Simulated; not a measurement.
Theory: DFT PBE, scalar-relativistic, plane waves, PAW. All cells share a 420 eV cutoff and Γ-centred k meshes spaced at most about 0.3 Å⁻¹ (about 0.25 or finer for metals, 2π included). No spin polarisation.

Temperature and zero-point effects are left out.

Two relaxed structures of Ge5P:

A.

```xyz
6
Lattice="3.6761 0.0000 0.0000 -1.8381 3.1836 0.0000 0.0000 0.0000 10.3815" Properties=species:S:1:pos:R:3 pbc="T T T"
Ge    1.8381    1.0612    8.8213
Ge    0.0000    0.0000    6.7499
Ge    1.8381    1.0612    5.1907
Ge    0.0000    0.0000    3.6315
Ge    1.8381    1.0612    1.5602
P     0.0000    0.0000    0.0000
```

B.

```xyz
6
Lattice="-3.6530 3.6530 2.6006 3.6530 -3.6530 2.6006 3.6530 3.6530 -2.6006" Properties=species:S:1:pos:R:3 pbc="T T T"
Ge    1.8753    1.8753    2.6006
Ge    1.7776    1.7776    0.0000
Ge   -1.8753    1.8753    2.6006
Ge    1.8753   -1.8753    2.6006
Ge    0.0000    0.0000    2.6006
P     0.0000    0.0000    0.0000
```

Question: Which is lower in energy, and by how much?

Answer: A is lower, by 199 meV/atom. A has space group P-6m2 (No. 187), 20.2 Å³/atom and no gap on its mesh; B has space group I4/mmm (No. 139), 23.1 Å³/atom and no gap. A holds Ge–Ge nets (shortest 2.63 Å); B holds Ge–Ge bonds in all directions (shortest 2.60 Å). The denser one is the lower, and pressure would at first widen the difference. Even the lower one lies +0.27 eV/atom against the reference forms of the elements (uncorrected), so neither is stable at this level. In A, Ge on a site of symmetry 3m is surrounded by 3 P at 2.63 Å and 4 Ge at 2.97–3.12 Å; Ge on a second site of symmetry 3m has 3 Ge at 2.63 Å and 4 Ge at 2.97–3.12 Å; P is surrounded by 6 Ge at 2.63 Å; 1 more site not described. In B, around Ge on a site of symmetry m2m lie 1 P at 2.51 Å and 3 Ge at 2.60–2.65 Å; Ge on a site of symmetry 4/mmm is surrounded by 2 P at 2.60 Å and 4 Ge at 2.65 Å; around P lie 6 Ge at 2.51–2.60 Å. Both come from invented guesses.

Cells relaxed within their symmetry can be saddle points.
